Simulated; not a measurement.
Sc: the change of pressure with volume per atom

Equation of state of a cubic crystal from periodic Kohn-Sham density functional theory without spin; pressure corrected for the finite basis. The results are calculated, by a development build.

Cell of the first row (space group Im-3m, No. 229):
```
Sc
1.0
     -1.8143     1.8143     1.8143
      1.8143    -1.8143     1.8143
      1.8143     1.8143    -1.8143
Sc
1
Direct
  0.00000 0.00000 0.00000
```

Settings of every row: formula Sc; structure type bcc; functional PBE; spin treatment none; k mesh 21x21x21; occupation method fermi-dirac; occupation width 0.061225619 eV; wave cutoff 420 eV; datasets soft-1 PAW; density cutoff ratio 4.

Limits: a cubic model structure, not a phase known at ambient conditions; no spin polarisation, a magnetic state may lie lower.

| row | volume per atom (Å³) | pressure (GPa) | energy above lowest point (meV/atom) |
| --- | --- | --- | --- |
| 1 | 23.889 | 2.313 | 6.99 |
| 2 | 24.387 | 1.109 | 1.7 |
| 3 | 24.884 | ? | ? |
| 4 | 25.382 | -1.016 | 1.6 |
| 5 | 25.88 | -1.949 | 6.22 |
| 6 | 26.377 | -2.806 | 13.63 |

Question: what pressure should row 3 give?

Worked fit of pressure. Take u = (V_r/V)^(2/3) − 1 with V_r = 25.382 Å³ an atom, which is twice the finite (Eulerian) strain; such expansions in the strain, on which the Birch-Murnaghan equation of state is built, carry the rest volume and the bulk modulus. The shown rows have u = 0.04124, 0.02702, 0, -0.01287, -0.02531. Least squares give pressure = −1.015 + 74.542 × u + 149.53 × u² GPa; a straight line predicts inner rows, each left out in turn, worse (root mean square 0.073 against 0.0015 GPa). The rows lie off it by 0.000, 0.001, -0.001, 0.001, 0.000. The pressure vanishes at u = 0.0133, or V = 24.89 Å³ an atom, and there the bulk modulus at fixed shape and fractions is B = −V dP/dV = (2/3)(1 + u) dP/du = 53 GPa. The withheld row has u = 0.0133, so the fit gives −1.015 + 74.542 × (0.0133) + 149.53 × (0.0133)² = 0.003 GPa.

The calculation gave 0.002 GPa. The fit lies 0.001 GPa (50 % of the value, 0.02 % of the column's range) above it, one unit of the last digit.

The other values of row 3: energy above lowest point 0 meV/atom.
